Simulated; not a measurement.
## Charge transition levels of In started on a Na site in rocksalt NaF

Supercell of 64 atoms (a = 9.260 Å, b = 9.260 Å, c = 9.260 Å, α = 90.00°, β = 90.00°, γ = 90.00°), the single k point (¼, ¼, ¼) without its symmetry partners, the program with PAW and plane waves, without spin–orbit coupling. Each charge state was relaxed with PBEsol; other functionals are single points on PBEsol atoms; where several starts ran, each row takes the lowest. The valence top and gap of the host come from its small cell on a dense mesh, with the band extrema sought between the mesh points, lined up by the mean potential. Energies hold the monopole and alignment terms (assumed dielectric constant 5.1) and put the Fermi level at the host's valence top.

PBEsol (host gap 6.20 eV):

| charge | energy less that of q = +2 (eV) | moment (μB) | nearest atoms to the placed atom or the middle of the vacant sites (Å) |
| --- | --- | --- | --- |
| +2 | 0.000 | 0 (no spin) | F 2.09, F 2.09, F 2.09, F 2.09, F 2.10, F 2.10 |
| +1 | 3.396 | 1.0 | F 2.29, F 2.29, F 2.29, F 2.29, F 2.29, F 2.29 |
| 0 | 6.775 | 0 (no spin) | F 2.48, F 2.48, F 2.48, F 2.48, F 2.48, F 2.48 |

Question: Where do the PBEsol transition levels lie? A level (q/q′) is [E(q′) − E(q)]/(q − q′).

Answer: Among the charges computed, from the valence top: (+2/0) at 3.39 eV. The state +1 is never the lowest among those computed.

HSE06 (host gap 8.50 eV):

| charge | energy less that of q = +2 (eV) | moment (μB) | nearest atoms to the placed atom or the middle of the vacant sites (Å) |
| --- | --- | --- | --- |
| +2 | 0.000 | 0 (no spin) | F 2.09, F 2.09, F 2.09, F 2.09, F 2.10, F 2.10 |
| +1 | 5.180 | 1.0 | F 2.29, F 2.29, F 2.29, F 2.29, F 2.29, F 2.29 |
| 0 | 10.174 | 0 (no spin) | F 2.48, F 2.48, F 2.48, F 2.48, F 2.48, F 2.48 |

Question: Where do the HSE06 transition levels lie? A level (q/q′) is [E(q′) − E(q)]/(q − q′).

Answer: Among the charges computed, from the valence top: (+2/0) at 5.09 eV. The state +1 is never the lowest among those computed.

Question: By HSE06 the formation energies against the elements at the valence top are -6.57 eV (q = +2), -1.38 eV (q = +1), 3.61 eV (q = 0). Which of these states is stable with the Fermi level 2.12 eV above the valence top?

Answer: E(q) + q·E_F gives -2.33 eV (q = +2), 0.74 eV (q = +1), 3.61 eV (q = 0), so q = +2 (charges beyond the list could lie lower).

Each state relaxed from few starts and may have missed a lower structure; the structure can change with the charge, also beyond the atoms listed.

Indium on the sodium site behaves as a valence-skipping donor: the +2, +1 and 0 charge states correspond formally to In³⁺, In²⁺ and In⁺, with the 5s shell empty, singly and doubly occupied. The listed In–F distances grow from 2.09 to 2.29 to 2.48 Å as these antibonding 5s electrons are added and the attraction of the fluoride ions weakens. This lattice response probably offsets the repulsion between the two 5s electrons, so that In²⁺ tends to disproportionate, as in indium chemistry generally. The margin is very slim in PBEsol and clearer but still modest in HSE06, so the preference for paired electrons is less secure than the deep character of the donor. Both functionals place the (+2/0) level somewhat above mid-gap, far too deep for thermal release of electrons to the conduction band. The negative formation energies against the elements do not demonstrate spontaneous incorporation, since competing indium fluorides limit the accessible chemical potentials and charge balance limits the Fermi level.

Wall-clock times: PBEsol single point (6 runs), 0.2 to 20 s each on 7 to 8 threads, plus one NVIDIA GB300 GPU for 2 of the runs; PBEsol relaxation (3 runs, 64 atoms), 3.5 to 4.2 s each on one NVIDIA GB200 GPU, with 8 threads; HSE06 single point (9 runs), 4.3 s to 4 min each on 7 to 8 threads, plus one NVIDIA GB200 or GB300 GPU for 5 of the runs. They ran on 7 to 8 threads of Arm Neoverse V2 (where recorded), plus one NVIDIA GB200 or GB300 GPU for 10 of the runs. The times give a sense of scale, and aren't a controlled comparison. Some machines were shared with other jobs. The program was a development build.
